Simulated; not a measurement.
An ordered 8-atom cell of Ga2AsP on the zincblende lattice (Pmn2_1), relaxed with r2SCAN. It is orthorhombic, Pmn2_1 (No. 31); a = 3.932 Å, b = 7.863 Å, c = 5.551 Å in the conventional setting, 21.45 Å³ an atom. Around P lie 4 Ga at 2.36–2.38 Å; around Ga lie 3 P at 2.37–2.38 Å and 1 As at 2.45 Å; around As lie 4 Ga at 2.43–2.45 Å; around Ga lie 1 P at 2.36 Å and 3 As at 2.43–2.45 Å.

```
P Ga As
1.0
     3.93166    0.00000    0.00000
     0.00000    7.86254    0.00000
     0.00000    0.00000    5.55147
P Ga As
2 4 2
Direct
  0.00000 0.37893 0.00007
  0.50000 0.62107 0.50007
  0.50000 0.38152 0.24190
  0.00000 0.61848 0.74190
  0.50000 0.86814 0.25826
  0.00000 0.13186 0.75826
  0.00000 0.87154 0.99977
  0.50000 0.12846 0.49977
```

3 runs of a PAW code on this cell differ in the functional (and in the settings that go with it). Levels are in eV from each run's valence top; v1 is the last filled band, c1 the first empty one.

Run A, mean stress 0.0 GPa (compression positive):

| point | v4 | v3 | v2 | v1 | c1 | c2 |
| --- | --- | --- | --- | --- | --- | --- |
| Γ | -1.27 | -0.08 | -0.07 | 0.00 | 1.58 | 1.74 |
| X | -2.80 | -2.80 | -1.31 | -1.31 | 1.76 | 1.76 |
| S | -2.69 | -2.69 | -2.53 | -2.53 | 2.88 | 2.88 |

Run B, mean stress +0.8 GPa (compression positive):

| point | v4 | v3 | v2 | v1 | c1 | c2 |
| --- | --- | --- | --- | --- | --- | --- |
| Γ | -1.33 | -0.08 | -0.07 | 0.00 | 2.01 | 2.09 |
| X | -2.92 | -2.92 | -1.37 | -1.37 | 2.09 | 2.09 |
| S | -2.81 | -2.81 | -2.63 | -2.63 | 3.30 | 3.30 |

Run C, mean stress +0.5 GPa (compression positive):

| point | v4 | v3 | v2 | v1 | c1 | c2 |
| --- | --- | --- | --- | --- | --- | --- |
| Γ | -1.35 | -0.08 | -0.04 | 0.00 | 2.64 | 2.76 |
| X | -2.96 | -2.96 | -1.39 | -1.39 | 2.75 | 2.75 |
| S | -2.85 | -2.85 | -2.66 | -2.66 | 3.98 | 3.98 |

Task: Match the runs to r2SCAN, HSE06, PBE0.

Result: A is r2SCAN, B is HSE06, C is PBE0. In order of the gap: r2SCAN 1.58, HSE06 2.01, PBE0 2.64 eV. The stress vanishes for r2SCAN, which relaxed the cell.

Simulation only: spin-unpolarised, and no claim that this is the phase found in nature.

Spin-orbit coupling is left out.

The stress of a hybrid is loosely converged in these runs.

The meshes of the hybrids are coarse, so their gaps aren't converged to the digits shown.

Wall-clock times with 8 atoms in the input: r2SCAN single point, 23 s; PBE band structure, 30 s; PBE relaxation, 51 s; r2SCAN relaxation, 74 s; PBE0 single point, 2.2 min; HSE06 single point, 2.2 min. They ran on 4 threads of Arm Neoverse V2. Launch command: `dft run input.yaml --threads 4 --pin off --max-ram 6451MiB --backend cpu --events-out ev --progress --plain --runs-dir out`. The times give a sense of scale, and aren't a controlled comparison. The hosts were shared, and the program was a development build.
